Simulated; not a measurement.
All numbers below come from DFT PBE, scalar-relativistic, plane waves, PAW. All cells share a 420 eV cutoff and Γ-centred k meshes spaced at most about 0.3 Å⁻¹ (about 0.25 or finer for metals, 2π included). Spin is collinear in cells that carry moments; the others ran without spin or lost their moments.

Temperature and zero-point effects are left out.

Question: Order these relaxed structures of ScW by energy, lowest first, with the energy over the lowest of them.
A.
(no moments)
```
Sc W
1.0
     2.78471    0.00000    0.00000
     0.00000    2.78471    0.00000
     0.00000    0.00000    4.75401
Sc W
1 1
Direct
  0.50000 0.50000 0.50000
  0.00000 0.00000 0.00000
```

B.
(parallel moments up to 0.2 μB)
```
Sc W
1.0
     3.20828    0.00000    0.00000
     0.00000    3.20828    0.00000
     0.00000    0.00000   15.54962
Sc W
4 4
Direct
  0.00000 0.50000 0.73608
  0.50000 0.00000 0.26392
  0.50000 0.00000 0.57178
  0.00000 0.50000 0.42822
  0.00000 0.50000 0.94679
  0.50000 0.00000 0.85099
  0.50000 0.00000 0.05321
  0.00000 0.50000 0.14901
```

C.
(no moments)
```
Sc W
1.0
     3.23949    0.00000    0.00000
     0.00000    3.23949    0.00000
     0.00000    0.00000    7.58079
Sc W
2 2
Direct
  0.00000 0.50000 0.32722
  0.50000 0.00000 0.67278
  0.00000 0.50000 0.90737
  0.50000 0.00000 0.09263
```

Answer: B (0 meV/atom), C (16 meV/atom), A (247 meV/atom). Forms: B P4/nmm; C P4/nmm; A CuAu (L1_0) type, P4/mmm. Counting all near atoms (those within 1.25 times the shortest distance at each site; a plus sign parts nearer from farther groups; a slash parts the counts of unlike sites): B has Sc 12/4+9, W 13/8+6; C has Sc 13, W 13; A has Sc 4+8, W 4+8. All come from invented guesses. Even the lowest of the cells shown lies +0.09 eV/atom against the elements.

For metals, differences of a few meV/atom aren't resolved. These runs have no spin–orbit coupling, which can matter for W. The magnetic state reached may not be the lowest. Cells relaxed within their symmetry can be saddle points. Some types were kept out of the candidates beforehand, so the set may lack a known form.
